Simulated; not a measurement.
**NaFeO2-type RbAcSe₂**

The computed numbers are results of r²SCAN, scalar-relativistic (no spin polarisation) in a plane-wave PAW code at 600 eV, Γ-centred 6×6×6 mesh, 0.05 eV Gaussian smearing; PAW files: the program's generated set soft_2.

```yaml
crystal:
  lattice:
    - [2.30372, 1.33005, 7.99304]
    - [-2.30372, 1.33005, 7.99304]
    - [0.00000, -2.66011, 7.99304]
  atoms:
    - { symbol: Rb, position: [0.50000, 0.50000, 0.50000] }
    - { symbol: Ac, position: [0.00000, 0.00000, 0.00000] }
    - { symbol: Se, position: [0.26374, 0.26374, 0.26374] }
    - { symbol: Se, position: [0.73626, 0.73626, 0.73626] }
```

The start was a prototype's sites filled with these elements, not a measured cell.

Cell and atoms are those of this level's equilibrium.

The cell has space group R-3m (read at 0.01 Å). In it the stress is -0.07, -0.07, -0.07, 0.00, 0.00, 0.00 GPa and the largest force component 0.000 eV/Å. Each change below starts from this cell, without further relaxation. Stress is in GPa, positive in compression, in the order xx, yy, zz, yz, xz, xy; energies are counted from the cell above.

**Question.** What happens when atom 4 (Se) is moved by 0.02 Å along y?

**Answer.** The energy changes by 0.6 meV per cell, and the force on it along the shift is -0.061 eV/Å (−F/u = 3.07 eV/Å²). Stress: -0.11, -0.02, -0.07, -0.10, 0.00, 0.00.
```
atom  Fx (eV/Å)      Fy      Fz
 Rb1      0.000   0.009   0.000
 Ac2      0.000   0.037  -0.001
 Se3      0.000   0.016   0.000
 Se4      0.000  -0.061   0.001
```

**Question.** What stress follows from an engineering strain of 3 % in xz, atoms carried along?

**Answer.** -0.01, -0.04, -0.02, 0.03, -0.87, -0.34 GPa; the energy changes by 11.9 meV per cell. The gap on the mesh goes from 2.91 eV to 2.87 eV.
```
atom  Fx (eV/Å)      Fy      Fz
 Rb1      0.000   0.000   0.000
 Ac2      0.000   0.000   0.000
 Se3      0.131  -0.005  -0.005
 Se4     -0.131   0.005   0.005
```
The change of the stress over the strain gives a clamped-atom stiffness of about 29 GPa for this component.
In a harmonic crystal the energy would rise by V(½Cε² − σ₀ε), with σ₀ the stress of the unstrained cell, = 12.0 meV, which matches.

**Question.** All atoms and the cell are disturbed at random:
```
CELL_PARAMETERS angstrom
2.23454 1.30827 7.97155
-2.36828 1.29996 8.01148
-0.07407 -2.64735 7.99802
ATOMIC_POSITIONS crystal
Rb 0.48801 0.51743 0.49063
Ac 0.00273 0.00035 0.00112
Se 0.27089 0.24705 0.27018
Se 0.73836 0.73516 0.73807
```
Give the energy change, the stress and the forces.

**Answer.** 28.6 meV per cell; stress 0.08, 0.52, 0.04, -0.09, 0.66, 0.20 GPa. The gap on the mesh goes from 2.91 eV to 2.82 eV.
```tsv
atom	Fx (eV/Å)	Fy	Fz
Rb1	0.114	-0.048	0.147
Ac2	0.047	-0.040	-0.331
Se3	-0.224	0.089	0.180
Se4	0.064	-0.001	0.004
```

Semilocal functionals underestimate band gaps, commonly by a third or more. These numbers lack spin–orbit coupling.

Timing: 4 timed runs behind this (r2SCAN single point; inputs of 4 atoms) took 54 to 85 s of wall time each, on 4 threads (processor not recorded). The program was a development build.
